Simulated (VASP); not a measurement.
Wanted: the native input for a VASP 6.6.1 run.

- Task: work function
- Functional: PBEsol
- Potentials or basis: VASP PAW PBE potentials, release 64 (Sr_sv)
- Cutoff: 520 eV
- k mesh: 12 × 12 × 1
- Occupations: methfessel-paxton, width 0.1 eV
- Spin: no spin polarisation
- Vacuum (Å): 24
- Dipole correction: yes
- Further INCAR settings: ALGO = Normal; EDIFF = 1e-06

The structure of Sr lies in POSCAR:

```
Sr
1.0
    4.2992092300      0.0000000000      0.0000000000
    2.1496046150      3.7232244090      0.0000000000
    0.0000000000      0.0000000000     45.0617378232
Sr
7
Direct
    0.0000000000      0.0000000000      0.2663013141
    0.3333333333      0.3333333333      0.3442008761
   -0.3333333333      0.6666666667      0.4221004380
    0.0000000000      0.0000000000      0.5000000000
    0.3333333333      0.3333333333      0.5778995620
   -0.3333333333      0.6666666667      0.6557991239
    0.0000000000      0.0000000000      0.7336986859
```

The cell was built by a generator and needn't be a form met in nature.

These files were run (other wordings do the same):

INCAR

```
ALGO = Normal ; DIPOL = 0.5 0.5 0.500
EDIFF = 1E-6 ; ENCUT = 520
GGA = PS ; IDIPOL = 3
ISIF = 2 ; ISMEAR = 1
LASPH = T ; LCHARG = F
LDIPOL = T ; LREAL = F
LVACPOTAV = T ; LVHAR = T
LWAVE = F ; NELM = 60
PREC = Accurate ; SIGMA = 0.1
```

KPOINTS

```
k-points
0
Gamma
  12 12 1
```

Potentials or basis: VASP PAW PBE potentials, release 64 (Sr_sv).

Launch:

```sh
$ cat potpaw_PBE.64/Sr_sv/POTCAR > POTCAR
$ mpirun -np 1 vasp_std > vasp.out
```

Results of the run:

```yaml
Largest_force: 0.155 eV/Å
Band_gap_on_the_k_mesh: none (metal or under the smearing width)
Work_function_of_the_upper_face: 2.64 eV
Work_function_of_the_lower_face: 2.64 eV
```

Caveat: the PAW data sets were made with another functional, which shifts forces and pressure a little.

Wall time 20 min on 1 thread of AMD EPYC 9R45 (Zen 5), with other jobs on the host, peak memory 0.87 GiB.
